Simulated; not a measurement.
# AlN: short molecular dynamics of a 24-atom cell, part 2 of 2

How do the atoms of AlN (rocksalt) move when started on their sites? Runs: r2SCAN, 40 steps of 2 fs under a Langevin thermostat and barostat at 100 K; PBEsol, 30 steps of 3 fs under a Langevin thermostat at 1300 K. The cell is a 2×2×3 supercell of the structure relaxed with r2SCAN.

Plane waves. The steps go on from the part before.

### 4 Positions and forces

Positions (Å) and forces (eV/Å):

```xyz
24
Lattice="0.000 4.040 4.040 4.040 0.000 4.040 6.060 6.060 0.000" Properties=species:S:1:pos:R:3:forces:R:3 pbc="T T T" time_fs=12.0 T=32 dE=0.2148
Al   -0.011    0.012    0.015    0.246   -0.075   -0.079
N     2.037    2.029    2.055   -0.303   -0.206   -0.719
Al    2.047    2.019   -0.004   -0.604   -0.153    0.065
N     4.056    4.043    2.032   -0.267   -0.068   -0.182
Al    4.034    4.027    0.019    0.118    0.249   -0.310
N     6.066    6.031    2.023   -0.087    0.561    0.145
Al    2.016    0.004    2.033    0.011   -0.052   -0.154
N     4.022    1.979    4.058    0.491    0.643   -0.093
Al    4.045    2.018    1.985   -0.068    0.139    0.778
N     6.060    4.008    4.081    0.044    0.296   -0.732
Al    6.056    4.048    2.006    0.208   -0.235    0.429
N     8.056    6.081    4.040    0.318   -0.550    0.171
Al    0.000    2.055    2.010   -0.017   -0.430    0.170
N     2.041    4.031    4.041   -0.312    0.394    0.104
Al    1.994    4.074    1.971    0.382   -0.437    0.880
N     4.062    6.042    4.040   -0.284    0.238   -0.039
Al    4.047    6.040    2.029   -0.044    0.393   -0.157
N     6.071    8.088    4.078   -0.323    0.054   -0.793
Al    2.009    2.016    4.028    0.251    0.236    0.271
N     4.049    4.045    6.077   -0.225   -0.055   -0.205
Al    4.000    4.028    4.055    0.492   -0.253   -0.363
N     6.050    6.072    6.044    0.252   -0.156    0.320
Al    6.083    6.084    4.016   -0.229   -0.295    0.267
N     8.092    8.090    6.072   -0.052   -0.239    0.228
24
Lattice="0.000 4.042 4.042 4.042 0.000 4.042 6.063 6.063 0.000" Properties=species:S:1:pos:R:3:forces:R:3 pbc="T T T" time_fs=24.0 T=52 dE=0.2269
Al   -0.013    0.033    0.009    0.202   -0.483    0.138
N     2.027    2.021    2.017   -0.093   -0.061    0.194
Al    2.046    2.004   -0.011   -0.308    0.182    0.109
N     4.049    4.016    2.021   -0.096    0.173    0.025
Al    4.027    4.029    0.031    0.230    0.056   -0.373
N     6.061    6.047    2.040    0.160    0.220   -0.305
Al    2.013    0.006    2.026   -0.067   -0.087   -0.037
N     4.050    1.995    4.075   -0.341    0.443   -0.413
Al    4.042    2.021    1.992    0.073    0.109    0.271
N     6.048    4.016    4.067    0.134    0.245   -0.562
Al    6.069    4.046    2.025   -0.007   -0.212    0.104
N     8.061    6.061    4.070    0.390    0.151   -0.338
Al   -0.011    2.074    2.011    0.081   -0.600    0.372
N     2.031    4.053    4.042   -0.219   -0.329    0.056
Al    1.987    4.081    1.952    0.437   -0.452    0.840
N     4.058    6.040    4.034   -0.077    0.164    0.183
Al    4.056    6.052    2.039   -0.125    0.120   -0.010
N     6.056    8.108    4.036    0.226   -0.171    0.145
Al    2.013    2.015    4.023   -0.052    0.283    0.224
N     4.035    4.052    6.093   -0.106    0.097   -0.442
Al    3.985    4.011    4.046    0.786    0.288   -0.352
N     6.082    6.063    6.064   -0.295    0.054   -0.095
Al    6.106    6.101    3.998   -0.732   -0.401    0.648
N     8.093    8.080    6.095   -0.200    0.212   -0.381
24
Lattice="0.000 4.042 4.042 4.042 0.000 4.042 6.063 6.063 0.000" Properties=species:S:1:pos:R:3:forces:R:3 pbc="T T T" time_fs=36.0 T=56 dE=0.2478
Al    0.000    0.025   -0.008    0.000   -0.243    0.183
N     1.999    2.005    1.982    0.271    0.293    0.563
Al    2.035    1.997   -0.008   -0.049    0.227    0.176
N     4.041    3.991    2.013    0.045    0.759    0.020
Al    4.020    4.042    0.035    0.410   -0.218   -0.436
N     6.060    6.080    2.037    0.137   -0.408   -0.427
Al    2.008   -0.006    2.018    0.013    0.249   -0.071
N     4.053    2.043    4.052   -0.433   -0.475   -0.341
Al    4.037    2.039    2.008   -0.045   -0.484   -0.157
N     6.046    4.058    4.036    0.256   -0.111    0.039
Al    6.091    4.033    2.045   -0.355    0.120   -0.257
N     8.089    6.056    4.083   -0.008    0.252   -0.570
Al   -0.028    2.075    2.009    0.340   -0.565    0.093
N     2.020    4.020    4.039   -0.177    0.189   -0.261
Al    2.001    4.067    1.967   -0.062   -0.391    0.389
N     4.050    6.059    4.044   -0.040   -0.022   -0.108
Al    4.053    6.064    2.032    0.097   -0.022    0.246
N     6.064    8.107    3.990    0.003   -0.221    0.998
Al    2.001    2.024    4.030    0.089    0.084   -0.158
N     4.009    4.052    6.067    0.349    0.212   -0.098
Al    4.002    4.007    4.012    0.543    0.664    0.258
N     6.092    6.057    6.082   -0.355    0.055   -0.343
Al    6.113    6.105    4.003   -0.912   -0.353    0.452
N     8.076    8.073    6.074   -0.117    0.409   -0.190
24
Lattice="0.000 4.040 4.040 4.040 0.000 4.040 6.061 6.061 0.000" Properties=species:S:1:pos:R:3:forces:R:3 pbc="T T T" time_fs=48.0 T=75 dE=0.1955
Al    0.017    0.005   -0.023   -0.308    0.047    0.238
N     1.989    2.005    1.989    0.289    0.299   -0.101
Al    2.022    1.999    0.004   -0.092    0.063   -0.063
N     4.039    4.021    2.000    0.020    0.448    0.154
Al    4.026    4.055    0.018    0.416   -0.094   -0.200
N     6.079    6.086    2.011   -0.438   -0.234    0.035
Al    2.003   -0.010    2.009    0.124    0.322   -0.074
N     4.020    2.053    4.001    0.411   -0.506    0.334
Al    4.039    2.025    2.023   -0.109   -0.206   -0.272
N     6.062    4.094    4.022    0.050   -0.630    0.272
Al    6.092    4.020    2.055   -0.445    0.423   -0.638
N     8.118    6.065    4.044   -0.533   -0.010   -0.066
Al   -0.034    2.052    2.011    0.295   -0.331   -0.231
N     2.004    3.983    4.017    0.120    1.141   -0.163
Al    2.011    4.031    1.997   -0.109    0.054    0.062
N     4.046    6.071    4.039   -0.197   -0.066   -0.208
Al    4.048    6.063    2.021    0.190    0.004   -0.060
N     6.070    8.091    4.022   -0.410   -0.218    0.182
Al    1.986    2.022    4.031    0.422   -0.137   -0.245
N     4.020    4.051    6.025    0.236   -0.066    0.209
Al    4.041    4.036    3.993   -0.128    0.133    0.461
N     6.069    6.066    6.080    0.063   -0.123   -0.225
Al    6.081    6.087    4.025   -0.268   -0.004    0.070
N     8.055    8.099    6.032    0.403   -0.310    0.530
```

### 5 Run 2: PBEsol

Input file input.yaml:

```yaml
crystal:
  lattice:
    - [0.0, 4.0377368908, 4.0377368908]
    - [4.0377368908, 0.0, 4.0377368908]
    - [6.0566053362, 6.0566053362, 0.0]
  atoms:
    - { symbol: Al, position: [0.0, 0.0, 0.0] }
    - { symbol: "N", position: [0.25, 0.25, 0.1666666667] }
    - { symbol: Al, position: [0.0, 0.0, 0.3333333333] }
    - { symbol: "N", position: [0.25, 0.25, 0.5] }
    - { symbol: Al, position: [0.0, 0.0, 0.6666666667] }
    - { symbol: "N", position: [0.25, 0.25, 0.8333333333] }
    - { symbol: Al, position: [0.0, 0.5, 0.0] }
    - { symbol: "N", position: [0.25, 0.75, 0.1666666667] }
    - { symbol: Al, position: [0.0, 0.5, 0.3333333333] }
    - { symbol: "N", position: [0.25, 0.75, 0.5] }
    - { symbol: Al, position: [0.0, 0.5, 0.6666666667] }
    - { symbol: "N", position: [0.25, 0.75, 0.8333333333] }
    - { symbol: Al, position: [0.5, 0.0, 0.0] }
    - { symbol: "N", position: [0.75, 0.25, 0.1666666667] }
    - { symbol: Al, position: [0.5, 0.0, 0.3333333333] }
    - { symbol: "N", position: [0.75, 0.25, 0.5] }
    - { symbol: Al, position: [0.5, 0.0, 0.6666666667] }
    - { symbol: "N", position: [0.75, 0.25, 0.8333333333] }
    - { symbol: Al, position: [0.5, 0.5, 0.0] }
    - { symbol: "N", position: [0.75, 0.75, 0.1666666667] }
    - { symbol: Al, position: [0.5, 0.5, 0.3333333333] }
    - { symbol: "N", position: [0.75, 0.75, 0.5] }
    - { symbol: Al, position: [0.5, 0.5, 0.6666666667] }
    - { symbol: "N", position: [0.75, 0.75, 0.8333333333] }
kpoints:
  mp_grid: { grid: [4, 4, 2] }
hamiltonian:
  xc: pbesol
scf:
  occupations: { method: fermi_dirac, width: 0.112 }
md:
  ensemble: nvt_langevin
  temperature: 1300
  timestep: 3.0
  n_steps: 30
  initial_velocities: maxwell_boltzmann
  seed: 2945
```

Started as:

```sh
dft run input.yaml --threads 4 --pin off --max-ram 3686MiB --backend cpu --events-out ev --progress --plain --runs-dir out
```

Log, shortened:

```text
Warning: md: disabling space-group detection — thermal motion breaks the input geometry's symmetry, so no spatial operation reduces the k-mesh or symmetrises the density; time reversal is kept, so that k and −k are solved as one point where they differ and the mesh holds both, and exact [...]
Warning: RAYON_NUM_THREADS=4 ignored (pool sized by the plan → 4); use --threads N
[...]
Pseudopotentials: kind: paw
Pseudopotential: Al, paw, valence charge 3, recommended cutoff 420 eV (normal), Al.paw
Pseudopotential: N, paw, valence charge 5, recommended cutoff 420 eV (normal), N.paw
Functional definition: PBEsol
[...]
Crystal: 24 atoms, lattice volume = 197.486 Å³
Basis set: ecut = 420 eV, 3895 PW (Γ), exchange–correlation on 80×80×120 points (8 copies of the dense FFT grid, shifted against one another)
Bands: 72, of which v1, the nominal top of the filled ones, is band 48 counted from 1 (47 counted from 0)
Symmetry: 1 space group operations
k-points: 20 of 32 (time reversal used)
[...]
md step    28: t =    84.00 fs  T =   944.9 K  F+E_penalty+E_count = -10866.17777587 eV  E_kin = 2.931346 eV  (6 SCF iters)
md step    29: t =    87.00 fs  T =   971.5 K  F+E_penalty+E_count = -10866.13444727 eV  E_kin = 3.013773 eV  (6 SCF iters)
[...]
md step    30: t =    90.00 fs  T =  1077.7 K  F+E_penalty+E_count = -10866.12317229 eV  E_kin = 3.343419 eV  (7 SCF iters)
SCF converged after 7 iterations
Free energy (F): -10866.123172 eV
[...]
E sigma→0 (E₀):  -10866.123172 eV
Fermi energy:    13.577924 eV
[...]
--- Forces (eV/Å), atoms counted from 1 ---
  atom   1  Al    -1.74910642     0.54037545    -0.00618836
  atom   2  N     -1.00656915    -1.00900742    -0.12352720
  atom   3  Al     3.11922369    -0.48641351     1.06375537
  atom   4  N     -0.18797077     0.19203095     1.30574999
  atom   5  Al    -2.40592019     0.79558259    -0.34607252
  atom   6  N      0.82598256    -0.17846489    -2.59235604
  atom   7  Al    -0.23074574     2.40519201     0.65325167
  atom   8  N     -0.37684078    -0.45054412     1.62623951
[...]
--- MD trajectory: 30 steps, t = 0.0 → 90.0 fs ---
  final state: T = 1077.7 K   F+E_penalty+E_count = -10866.12317229 eV   E_kin = 3.343419 eV
```

It took 4.3 min on 4 threads of Arm Neoverse N1, shared host; peak memory 0.8 GiB.

### 6 The trajectory

One step in 2; energies are changes from step 0; msd is the mean square displacement from the start, the centre of mass held:

```
time (fs)  T (K)  potential energy change (meV/atom)  msd Al (Å²)  msd N (Å²)
      0.0   1246                                 0.0        0.000       0.000
      6.0   1065                                50.2        0.003       0.009
     12.0    465                               137.0        0.012       0.022
     18.0    433                               158.8        0.020       0.024
     24.0    780                               130.6        0.023       0.018
     30.0    939                               116.8        0.019       0.016
     36.0    909                               111.4        0.013       0.019
     42.0    927                               102.5        0.010       0.019
     48.0    920                                96.1        0.011       0.015
     54.0   1010                                98.9        0.014       0.015
     60.0    995                               110.5        0.019       0.017
     66.0    852                               135.3        0.024       0.021
     72.0    731                               141.0        0.026       0.020
     78.0   1000                               122.1        0.027       0.015
     84.0    945                               118.4        0.026       0.013
     90.0   1078                               120.6        0.025       0.014
```

time (fs), T (K) and a bar:
```
      0.0       1246 ##############################
      3.0       1171 ###########################
      9.0        684 ###########
     12.0        465 ###
     15.0        369 
     21.0        636 #########
     24.0        780 ##############
     27.0        827 ################
     30.0        939 ###################
     36.0        909 ##################
     39.0        956 ####################
     42.0        927 ###################
     48.0        920 ###################
     51.0        968 #####################
     54.0       1010 ######################
     60.0        995 #####################
     63.0        956 ####################
     66.0        852 #################
     69.0        798 ###############
     75.0        868 #################
     78.0       1000 ######################
     81.0        981 #####################
     87.0        971 #####################
     90.0       1078 ########################
```

### 7 Frames from the trajectory

Positions (Å) and forces (eV/Å):

```xyz
24
Lattice="0.000 4.038 4.038 4.038 0.000 4.038 6.057 6.057 0.000" Properties=species:S:1:pos:R:3:forces:R:3 pbc="T T T" time_fs=24.0 T=780 dE=3.1336
Al    0.089   -0.051   -0.195   -1.878    1.609    2.883
N     1.986    1.995    2.075    0.490    0.713   -0.076
Al    2.005    2.004   -0.061    0.209    0.705    1.920
N     4.135    4.049    2.167   -0.613    1.198   -1.592
Al    4.067    4.063   -0.040   -0.448   -0.578    0.502
N     6.073    6.021    1.753   -1.236   -0.048    3.001
Al    1.862   -0.085    2.136    1.931    2.799   -1.438
N     3.985    2.026    4.063    0.378    0.471   -0.340
Al    4.011    2.266    2.099   -0.607   -4.253   -0.813
N     6.048    3.990    4.210    1.141    0.324   -1.723
Al    6.087    4.000    1.945   -0.394    0.241   -0.167
N     7.963    5.979    4.035    0.758    0.283    0.361
Al   -0.039    2.055    1.977    0.845   -0.932   -0.391
N     2.089    4.151    4.022   -0.369   -1.474    0.512
Al    1.953    4.026    2.150    0.673    0.126   -2.259
N     4.113    6.125    4.015   -0.339   -0.154    0.318
Al    4.030    5.941    2.107    0.371    1.472   -1.985
N     6.039    8.102    3.958    0.176   -0.741    0.197
Al    1.996    2.166    4.113    0.657   -1.999   -1.742
N     4.070    4.099    6.076   -0.985   -0.648   -1.088
Al    4.153    4.043    4.066   -1.293    0.439    1.795
N     6.023    6.081    6.068    0.650    0.101    0.125
Al    6.086    5.967    3.997   -0.778    0.908    1.088
N     8.012    8.103    6.000    0.664   -0.562    0.913
24
Lattice="0.000 4.038 4.038 4.038 0.000 4.038 6.057 6.057 0.000" Properties=species:S:1:pos:R:3:forces:R:3 pbc="T T T" time_fs=45.0 T=943 dE=2.3709
Al    0.005    0.084   -0.014    0.024   -1.546    0.036
N     2.020    2.137    2.022   -0.142   -1.445   -0.094
Al    2.011    2.029   -0.013    0.794    0.548   -1.067
N     4.089    4.085    1.975   -0.687   -0.328    0.502
Al    4.009    4.144   -0.045    0.679   -1.931    0.552
N     6.010    6.122    2.133    2.194   -0.705   -3.113
Al    1.955    0.079    2.028   -0.037   -1.242   -0.120
N     4.074    1.980    4.038   -0.966    0.784    0.061
Al    3.952    2.002    2.007    1.883    1.353   -0.308
N     6.161    3.967    3.892   -1.837    0.617    1.532
Al    6.106    3.951    1.811   -0.900   -0.049    2.580
N     8.011    6.066    4.119    1.469    0.432   -1.870
Al    0.039    2.005    1.996   -1.152    0.679    0.648
N     2.013    4.067    4.095   -0.020    0.052   -0.648
Al    2.010    4.030    2.068    1.042    1.405   -0.508
N     4.178    6.088    4.075   -2.323   -0.697   -0.327
Al    4.106    6.080    2.002   -1.141   -1.030    1.347
N     6.201    8.102    3.978   -1.687    0.764    0.403
Al    2.031    2.008    4.044    0.541    0.708    0.626
N     3.868    4.019    6.008    1.917    0.388    1.344
Al    4.077    4.102    4.130    0.125   -0.289   -2.306
N     5.947    5.992    6.072    1.330   -0.134   -0.467
Al    6.052    5.977    3.965   -0.107    0.129    1.821
N     8.140    7.995    6.074   -0.998    1.536   -0.624
24
Lattice="0.000 4.038 4.038 4.038 0.000 4.038 6.057 6.057 0.000" Properties=species:S:1:pos:R:3:forces:R:3 pbc="T T T" time_fs=66.0 T=852 dE=3.2483
Al   -0.021    0.042    0.157    0.677    0.089   -2.942
N     1.939    2.012    1.921    1.661    1.221    0.250
Al    1.924    2.052   -0.109   -0.725    0.381    1.279
N     4.090    4.232    1.891   -0.324   -1.987    1.068
Al    4.077    4.008    0.035   -0.162    1.122   -1.164
N     6.203    6.109    1.943   -1.823    0.120    2.496
Al    2.090    0.079    1.926   -0.688   -0.926    0.689
N     3.988    2.109    4.039    1.294   -0.827   -1.336
Al    4.016    1.855    1.869   -0.200    1.327    1.478
N     5.900    4.092    3.885    1.496   -0.959    0.810
Al    6.148    3.929    1.920   -0.970    2.153    0.457
N     8.180    6.125    3.926   -1.887   -0.420    1.609
Al   -0.041    2.112    2.177    1.014   -0.069   -2.160
N     2.074    3.976    3.934   -1.033    1.143    0.476
Al    2.187    4.071    2.005   -2.550   -1.454   -0.981
N     3.850    6.115    4.029    1.977   -0.287   -0.739
Al    4.014    6.157    1.994    1.745   -0.390   -0.388
N     6.051    8.156    4.035    0.602   -1.680    0.728
Al    2.118    1.972    3.949   -1.174    0.956   -0.027
N     4.025    4.062    6.098    0.692   -0.014   -0.886
Al    3.940    4.077    3.905    1.904   -0.670    0.834
N     6.156    6.002    5.904   -2.099    0.981    0.894
Al    6.114    5.942    3.976    0.520    1.285   -1.456
N     8.089    8.130    6.127    0.053   -1.094   -0.989
24
Lattice="0.000 4.038 4.038 4.038 0.000 4.038 6.057 6.057 0.000" Properties=species:S:1:pos:R:3:forces:R:3 pbc="T T T" time_fs=90.0 T=1078 dE=2.8954
Al   -0.019   -0.007    0.014   -1.749    0.540   -0.006
N     1.981    2.059    1.922   -1.007   -1.009   -0.124
Al    1.762    2.081   -0.202    3.119   -0.486    1.064
N     4.010    4.028    1.892   -0.188    0.192    1.306
Al    4.145    3.964    0.012   -2.406    0.796   -0.346
N     6.016    6.095    2.077    0.826   -0.178   -2.592
Al    2.013   -0.110    1.891   -0.231    2.405    0.653
N     3.945    2.050    3.798   -0.377   -0.451    1.626
Al    3.992    1.980    1.870   -0.002    0.155   -1.378
N     5.997    4.088    4.052   -0.158   -0.296   -1.607
Al    6.006    4.136    2.142    0.364   -1.248   -1.650
N     8.044    6.068    4.097    1.745   -0.177   -1.711
Al   -0.017    2.148    2.051   -0.327   -1.903   -1.134
N     1.864    4.095    3.899    0.776   -0.810    0.414
Al    1.919    3.962    1.905    0.855    2.050   -0.469
N     3.919    6.085    3.866    0.119   -0.584    1.722
Al    3.993    6.126    2.027   -0.688   -0.262   -1.424
N     5.987    7.954    3.997    1.544    3.919   -0.291
Al    2.005    2.099    3.881   -0.207   -1.635    1.006
N     3.974    4.021    5.872   -0.281    0.385    0.781
Al    3.948    3.995    3.821    0.055    1.918    1.039
N     5.990    6.116    5.978   -0.054   -0.146   -0.263
Al    6.169    6.151    3.930   -1.154   -2.249    2.330
N     8.096    8.151    5.897   -0.573   -0.926    1.055
```

### 8 Results

The summary covers parts 1 to 2. Changes of volume or cell count from the first structure of part 1.

```
                                     quantity                                     value
                                run 1: length               24 steps of 2 fs, cut short
      run 1: temperature, first and last step                               96 and 75 K
              run 1: temperature, second half                mean 63 K, from 52 to 79 K
         run 1: potential energy, second half    +9 meV/atom from this run's first step
run 1: largest change of the conserved energy                             0.08 meV/atom
           run 1: volume, first and last step                     8.23 and 8.25 Å³/atom
 run 1: mean square displacement, second half                      Al 0.002, N 0.001 Å²
                                run 2: length                          30 steps of 3 fs
      run 2: temperature, first and last step                           1246 and 1078 K
              run 2: temperature, second half            mean 938 K, from 731 to 1078 K
         run 2: potential energy, second half  +117 meV/atom from this run's first step
 run 2: mean square displacement, second half                      Al 0.021, N 0.016 Å²
```

**Reading.** Run 1: Against a set 100 K the second half averages 63 K, going from 52 to 75 K over that half; 9 meV/atom has gone into potential energy, and a thermostat that acts over some 100 fs has not made it up in 48 fs. The conserved energy strays from its start by at most 0.08 meV/atom, 1.0 % of the mean kinetic energy, which is good for a step of 2 fs. No atom gets farther than 0.08 Å from its start, with the drift of the whole removed, against a typical distance of 2.0 Å between sites at the start. The volume changes by +0.2 % from first to last step. Run 2: Against a set 1300 K the second half averages 938 K with a spread of 85 K (in equilibrium 24 atoms would scatter by about 217 K, over a far longer run); 117 meV/atom has gone into potential energy, and a thermostat that acts over some 100 fs has not made it up in 90 fs. No atom gets farther than 0.32 Å from its start, with the drift of the whole removed, against a typical distance of 2.0 Å between sites at the start. 90 fs on 24 atoms is far too short and small for converged averages.
